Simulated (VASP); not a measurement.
# CeO (Pm-3m) in VASP: further runs

The runs below take CeO through single point, with PBEsol+U.

Program: VASP 6.6.1. These are calculated values, not measurements. Logs are shortened: lines on timing, memory, paths and dates and some standing lists are left out, and cuts for length are marked.

### Step 1. Starting point

The structure is cubic, space group Pm-3m (No. 221). Conventional cell: a = 2.888 Å, b = 2.888 Å, c = 2.888 Å, α = 90.00°, β = 90.00°, γ = 90.00°. Around Ce (site symmetry m-3m) lie 8 O at 2.50 Å. O (site symmetry m-3m) has 8 Ce at 2.50 Å as nearest neighbours.

The cell comes from a database or a generator and needn't be the stable form of this composition.

### Step 2. Single point, PBEsol+U

Contents of INCAR:

```
PREC = Accurate ; ENCUT = 520
EDIFF = 1E-7 ; ISMEAR = 0
SIGMA = 0.05 ; LREAL = False
LASPH = True ; NELM = 120
ALGO = Fast ; ISIF = 2
LWAVE = False ; LCHARG = True
LMAXMIX = 6 ; LDAU = True
LDAUTYPE = 2 ; LDAUL = 3 -1
LDAUU = 2 0 ; LDAUJ = 0 0
LDAUPRINT = 1 ; GGA = PS
LELF = True ; LVHAR = True
```

Contents of KPOINTS:

```
Automatic mesh
0
Gamma
  7 7 7
```

Contents of POSCAR:

```
CeO
1.0
    2.8880971600      0.0000000000      0.0000000000
    0.0000000000      2.8880971600      0.0000000000
    0.0000000000      0.0000000000      2.8880971600
Ce O
1 1
Direct
    0.0000000000      0.0000000000      0.0000000000
    0.5000000000      0.5000000000      0.5000000000
```

Potentials or basis: VASP PAW PBE potentials, release 64 (Ce, O).

Command:

```console
$ cat potpaw_PBE.64/Ce/POTCAR potpaw_PBE.64/O/POTCAR > POTCAR
$ mpirun -np 1 vasp_std > vasp.out
```

OUTCAR:

```text
PREC = Accurate
   ENCUT = 520
   EDIFF = 1E-7
   ISMEAR = 0
   LREAL = False
   LASPH = True
   NELM = 120
   ISIF = 2
   GGA = PS

 ion  position               nearest neighbor table
   1  0.000  0.000  0.000-   2 2.50   2 2.50   2 2.50   2 2.50   2 2.50   2 2.50   2 2.50   2 2.50

   2  0.500  0.500  0.500-   1 2.50   1 2.50   1 2.50   1 2.50   1 2.50   1 2.50   1 2.50   1 2.50

  LATTYP: Found a simple cubic cell.
 ALAT       =     2.8880971600

  Lattice vectors:

 A1 = (   2.8880971600,   0.0000000000,   0.0000000000)
 A2 = (   0.0000000000,   2.8880971600,   0.0000000000)
 A3 = (   0.0000000000,   0.0000000000,   2.8880971600)

Analysis of symmetry for initial positions (statically):
=====================================================================
 Subroutine PRICEL returns:
 Original cell was already a primitive cell.

 Routine SETGRP: Setting up the symmetry group for a
 simple cubic supercell.

 Subroutine GETGRP returns: Found 48 space group operations
 (whereof 48 operations were pure point group operations)
 out of a pool of 48 trial point group operations.

The static configuration has the point symmetry O_h .

Analysis of symmetry for dynamics (positions and initial velocities):
=====================================================================
 Subroutine PRICEL returns:
 Original cell was already a primitive cell.

 Routine SETGRP: Setting up the symmetry group for a
 simple cubic supercell.

 Subroutine GETGRP returns: Found 48 space group operations
 (whereof 48 operations were pure point group operations)
 out of a pool of 48 trial point group operations.

The dynamic configuration has the point symmetry O_h .

 Subroutine INISYM returns: Found 48 space group operations
 (whereof 48 operations are pure point group operations),
 and found     1 'primitive' translations

----------------------------------------------------------------------------------------

                                     Primitive cell

  volume of cell :      24.0899

  direct lattice vectors                    reciprocal lattice vectors
     2.888097160  0.000000000  0.000000000     0.346248739  0.000000000  0.000000000
     0.000000000  2.888097160  0.000000000     0.000000000  0.346248739  0.000000000
     0.000000000  0.000000000  2.888097160     0.000000000  0.000000000  0.346248739

  length of vectors
     2.888097160  2.888097160  2.888097160     0.346248739  0.346248739  0.346248739

  position of ions in fractional coordinates (direct lattice)
     0.000000000  0.000000000  0.000000000
     0.500000000  0.500000000  0.500000000

  ion indices of the primitive-cell ions
   primitive index   ion index
                 1           1
                 2           2

----------------------------------------------------------------------------------------

 KPOINTS: Automatic mesh

Automatic generation of k-mesh.
 Grid dimensions read from file:
 generate k-points for:    7    7    7

 Generating k-lattice:

[... 88 lines left out ...]
   IVDW    =     0    specifies the selected vdW correction
   LEPSILON=     F    determine dielectric tensor
   LRPA    =     F    only Hartree local field effects (RPA)
 non-spin polarized calculation
 RMM-DIIS sequential band-by-band and
 Gauss-broadening in eV      SIGMA  =   0.05
  energy-cutoff  :      520.00
  volume of cell :       24.09
 maximum number of plane-waves:       663
 NGX is ok and might be reduce to    24
   NGX = 11   NGY = 11   NGZ = 11

atom =   1  type =  1  l = 3

 onsite density matrix

spin component  1

  0.0974 -0.0000  0.0362 -0.0000 -0.0000  0.0000  0.0000
 -0.0000  0.0433 -0.0000  0.0000  0.0000  0.0000  0.0000
  0.0362 -0.0000  0.0787 -0.0000 -0.0000  0.0000  0.0000
 -0.0000  0.0000 -0.0000  0.1254 -0.0000 -0.0000  0.0000
 -0.0000  0.0000 -0.0000 -0.0000  0.0787 -0.0000 -0.0362
  0.0000  0.0000  0.0000 -0.0000 -0.0000  0.0507 -0.0000
  0.0000  0.0000  0.0000  0.0000 -0.0362 -0.0000  0.0974

spin component  2

  0.0974 -0.0000  0.0362 -0.0000 -0.0000  0.0000  0.0000
 -0.0000  0.0433 -0.0000  0.0000  0.0000  0.0000  0.0000
  0.0362 -0.0000  0.0787 -0.0000 -0.0000  0.0000  0.0000
 -0.0000  0.0000 -0.0000  0.1254 -0.0000 -0.0000  0.0000
 -0.0000  0.0000 -0.0000 -0.0000  0.0787 -0.0000 -0.0362
  0.0000  0.0000  0.0000 -0.0000 -0.0000  0.0507 -0.0000
  0.0000  0.0000  0.0000  0.0000 -0.0362 -0.0000  0.0974

 occupancies and eigenvectors

  o =  0.0433  v = -0.0000 -1.0000  0.0000  0.0000  0.0000  0.0000  0.0000  0.0000  0.0000  0.0000  0.0000  0.0000  0.0000  0.0000      0.0000  0.0000  0.0000  0.0000  0.0000  0.0000  0.0000  0.0000  0.0000  0.0000  0.0000  0.0000  0.0000  0.0000
  o =  0.0433  v =  0.0000  0.0000  0.0000  0.0000  0.0000  0.0000  0.0000 -0.0000 -1.0000  0.0000  0.0000  0.0000  0.0000  0.0000      0.0000  0.0000  0.0000  0.0000  0.0000  0.0000  0.0000  0.0000  0.0000  0.0000  0.0000  0.0000  0.0000  0.0000
  o =  0.0507  v =  0.6124 -0.0000 -0.7906  0.0000  0.0024  0.0031  0.0019  0.0000  0.0000  0.0000  0.0000  0.0000  0.0000  0.0000      0.0000  0.0000  0.0000  0.0000  0.0000  0.0000  0.0000  0.0000  0.0000  0.0000  0.0000  0.0000  0.0000  0.0000
  o =  0.0507  v =  0.0000  0.0000  0.0000  0.0000  0.0000  0.0000  0.0000  0.6124 -0.0000 -0.7906  0.0000  0.0024  0.0031  0.0019      0.0000  0.0000  0.0000  0.0000  0.0000  0.0000  0.0000  0.0000  0.0000  0.0000  0.0000  0.0000  0.0000  0.0000
  o =  0.0507  v = -0.0019  0.0000  0.0024  0.0000  0.7906  0.0062  0.6124  0.0000  0.0000  0.0000  0.0000  0.0000  0.0000  0.0000      0.0000  0.0000  0.0000  0.0000  0.0000  0.0000  0.0000  0.0000  0.0000  0.0000  0.0000  0.0000  0.0000  0.0000
  o =  0.0507  v =  0.0000  0.0000  0.0000  0.0000  0.0000  0.0000  0.0000 -0.0019  0.0000  0.0024  0.0000  0.7906  0.0062  0.6124      0.0000  0.0000  0.0000  0.0000  0.0000  0.0000  0.0000  0.0000  0.0000  0.0000  0.0000  0.0000  0.0000  0.0000
  o =  0.0507  v =  0.0000  0.0000  0.0000  0.0000  0.0000  0.0000  0.0000 -0.0019  0.0000  0.0024  0.0000 -0.0049  1.0000 -0.0038      0.0000  0.0000  0.0000  0.0000  0.0000  0.0000  0.0000  0.0000  0.0000  0.0000  0.0000  0.0000  0.0000  0.0000
  o =  0.0507  v = -0.0019  0.0000  0.0024  0.0000 -0.0049  1.0000 -0.0038  0.0000  0.0000  0.0000  0.0000  0.0000  0.0000  0.0000      0.0000  0.0000  0.0000  0.0000  0.0000  0.0000  0.0000  0.0000  0.0000  0.0000  0.0000  0.0000  0.0000  0.0000
  o =  0.1254  v =  0.0000  0.0000  0.0000  0.0000  0.0000  0.0000  0.0000 -0.0056 -0.0000 -0.0043 -1.0000 -0.0018  0.0000  0.0023      0.0000  0.0000  0.0000  0.0000  0.0000  0.0000  0.0000  0.0000  0.0000  0.0000  0.0000  0.0000  0.0000  0.0000
  o =  0.1254  v = -0.0056 -0.0000 -0.0043 -1.0000 -0.0018  0.0000  0.0023  0.0000  0.0000  0.0000  0.0000  0.0000  0.0000  0.0000      0.0000  0.0000  0.0000  0.0000  0.0000  0.0000  0.0000  0.0000  0.0000  0.0000  0.0000  0.0000  0.0000  0.0000
  o =  0.1254  v =  0.0000  0.0000  0.0000  0.0000  0.0000  0.0000  0.0000 -0.7905  0.0000 -0.6123  0.0071 -0.0032 -0.0000  0.0042      0.0000  0.0000  0.0000  0.0000  0.0000  0.0000  0.0000  0.0000  0.0000  0.0000  0.0000  0.0000  0.0000  0.0000
  o =  0.1254  v = -0.7905  0.0000 -0.6123  0.0071 -0.0032 -0.0000  0.0042  0.0000  0.0000  0.0000  0.0000  0.0000  0.0000  0.0000      0.0000  0.0000  0.0000  0.0000  0.0000  0.0000  0.0000  0.0000  0.0000  0.0000  0.0000  0.0000  0.0000  0.0000
  o =  0.1254  v =  0.0000  0.0000  0.0000  0.0000  0.0000  0.0000  0.0000 -0.0042 -0.0000 -0.0032 -0.0029  0.6124 -0.0000 -0.7906      0.0000  0.0000  0.0000  0.0000  0.0000  0.0000  0.0000  0.0000  0.0000  0.0000  0.0000  0.0000  0.0000  0.0000
  o =  0.1254  v = -0.0042 -0.0000 -0.0032 -0.0029  0.6124 -0.0000 -0.7906  0.0000  0.0000  0.0000  0.0000  0.0000  0.0000  0.0000      0.0000  0.0000  0.0000  0.0000  0.0000  0.0000  0.0000  0.0000  0.0000  0.0000  0.0000  0.0000  0.0000  0.0000

 number of electron      17.9999997 magnetization

 Free energy of the ion-electron system (eV)
  ---------------------------------------------------
  ext. energy  EPLUGINS =         0.00000000
  ---------------------------------------------------
  free energy    TOTEN  =       -14.94007715 eV

  energy without entropy =      -14.93372304  energy(sigma->0) =      -14.93690010

 E-fermi :  13.7228     XC(G=0): -13.4572

 val. band max:       13.7175376993   @ k =   0.2857   0.0000   0.0000
 cond. band min:      13.7473147495   @ k =   0.4286   0.1429   0.0000
 fundamental gap:      0.0297770502
 Fermi energy:        13.7227747353

 k-point     1 :       0.0000    0.0000    0.0000
  band No.  band energies     occupation
      1     -22.8950      2.00000
      2      -6.8391      2.00000
      3      -3.2719      2.00000
      4      -3.2719      2.00000
      5      -3.2719      2.00000
      6       9.0967      2.00000
      7       9.0967      2.00000
      8       9.0967      2.00000
      9      10.2761      2.00000
     10      10.2761      2.00000
     11      14.1164      0.00000
     12      14.1164      0.00000
     13      14.1164      0.00000
[... 290 lines left out ...]
  band No.  band energies     occupation
      1     -20.6837      2.00000
      2      -6.6936      2.00000
      3      -5.8857      2.00000
      4      -5.8857      2.00000
      5      -5.7817      2.00000
      6       4.6078      2.00000
      7       4.6078      2.00000
      8       5.1441      2.00000
      9      14.2652      0.00000
     10      14.2652      0.00000
     11      14.3099      0.00000
     12      14.5666      0.00000
     13      14.8556      0.00000

------------------------ aborting loop because EDIFF is reached ----------------------------------------

  FORCE on cell =-STRESS in cart. coord.  units (eV):
  Direction    XX          YY          ZZ          XY          YZ          ZX
  --------------------------------------------------------------------------------------
  -------------------------------------------------------------------------------------
  Total        5.2423043      5.2423043      5.2423043     -0.0000000     -0.0000000     -0.0000000
  in kB      348.6562135    348.6562135    348.6562135     -0.0000000     -0.0000000     -0.0000000
  external PRESSURE =     348.6562135 kB  Pullay stress =       0.0000000 kB

 VOLUME and BASIS-vectors are now :
 -----------------------------------------------------------------------------
  energy-cutoff  :      520.00
  volume of cell :       24.09
      direct lattice vectors                 reciprocal lattice vectors
     2.888097160  0.000000000  0.000000000     0.346248739  0.000000000  0.000000000
     0.000000000  2.888097160  0.000000000     0.000000000  0.346248739  0.000000000
     0.000000000  0.000000000  2.888097160     0.000000000  0.000000000  0.346248739

 POSITION                                       TOTAL-FORCE (eV/Angst)
 -----------------------------------------------------------------------------------
      0.00000      0.00000      0.00000         0.000000      0.000000      0.000000
      1.44405      1.44405      1.44405         0.000000      0.000000      0.000000
 -----------------------------------------------------------------------------------
    total drift:                                0.000000      0.000000     -0.000000

  FREE ENERGIE OF THE ION-ELECTRON SYSTEM (eV)
  ---------------------------------------------------
  free  energy   TOTEN  =       -14.9400771544 eV

  energy  without entropy=      -14.9337230362  energy(sigma->0) =      -14.93690010
```

It took 38 s on 1 thread of Intel Xeon Platinum 8488C (Sapphire Rapids), shared host; peak memory 0.15 GiB.

What came out:

| Item | Value |
| --- | --- |
| Free energy | -14.9401 eV |
| Pressure | 34.9 GPa |
| Band gap on the k mesh | none (metal or under the smearing width) |

Levels at points of the mesh, in eV from the Fermi level:
```tsv
k point	band 7	band 8	band 9	band 10	band 11	band 12
(0.00, 0.00, 0.00)	-4.63	-4.63	-3.45	-3.45	0.39	0.39
```

Eigenvalues of the final occupation matrices:
```
    site  spin  trace                         eigenvalues
site 1 f     1   0.57  0.04 0.05 0.05 0.05 0.13 0.13 0.13
site 1 f     2   0.57  0.04 0.05 0.05 0.05 0.13 0.13 0.13
```

Caveat: the pressure on the cell as given is tens of GPa; the PAW data sets were made with another functional, which shifts forces and pressure a little; the run has no spin polarisation; U without spin polarisation on a metal has little footing. Spin polarisation is off, so any magnetic state and its effect on volume and gap are missing.

### Step 3. Single point, PBEsol+U

Contents of INCAR:

```
  PREC = Accurate
  ENCUT = 520
  EDIFF = 1E-6
  ISMEAR = 0
  SIGMA = 0.05
  LREAL = False
  LASPH = True
  NELM = 150
  ALGO = Normal
  ISIF = 2
  LWAVE = False
  LCHARG = False
  LMAXMIX = 6
  LDAU = True
  LDAUTYPE = 2
  LDAUL = 3 -1
  LDAUU = 5 0
  LDAUJ = 0 0
  LDAUPRINT = 1
  GGA = PS
  NBANDS = 16
```

Contents of KPOINTS:

```
regular mesh
0
Gamma
  7 7 7
```

POSCAR is that of step 2.

Potentials or basis: VASP PAW PBE potentials, release 64 (Ce, O).

Command:

```console
$ cat potpaw_PBE.64/Ce/POTCAR potpaw_PBE.64/O/POTCAR > POTCAR
$ mpirun -np 1 vasp_std > vasp.out
```

Run time: 10 s. Hardware: 1 thread of Intel Xeon Platinum 8488C (Sapphire Rapids), shared host; peak memory 0.15 GiB.

It converged, with:

- Free energy: -13.5546 eV
- Pressure: 43.1 GPa
- Band gap on the k mesh: none (metal or under the smearing width)

Levels at points of the mesh, in eV from the Fermi level:
| k point | band 6 | band 7 | band 8 | band 9 | band 10 | band 11 | band 12 | band 13 |
| --- | --- | --- | --- | --- | --- | --- | --- | --- |
| (0.00, 0.00, 0.00) | -4.73 | -4.73 | -4.73 | -3.71 | -3.71 | 0.75 | 0.75 | 0.75 |

Eigenvalues of the final occupation matrices:
| site | spin | trace | eigenvalues |
| --- | --- | --- | --- |
| site 1 f | 1 | 0.45 | 0.02 0.02 0.02 0.04 0.12 0.12 0.12 |
| site 1 f | 2 | 0.45 | 0.02 0.02 0.02 0.04 0.12 0.12 0.12 |

Caveat: the pressure on the cell as given is tens of GPa; the PAW data sets were made with another functional, which shifts forces and pressure a little; the run has no spin polarisation; U without spin polarisation on a metal has little footing. Spin-orbit coupling is left out, which matters for the levels of Ce.
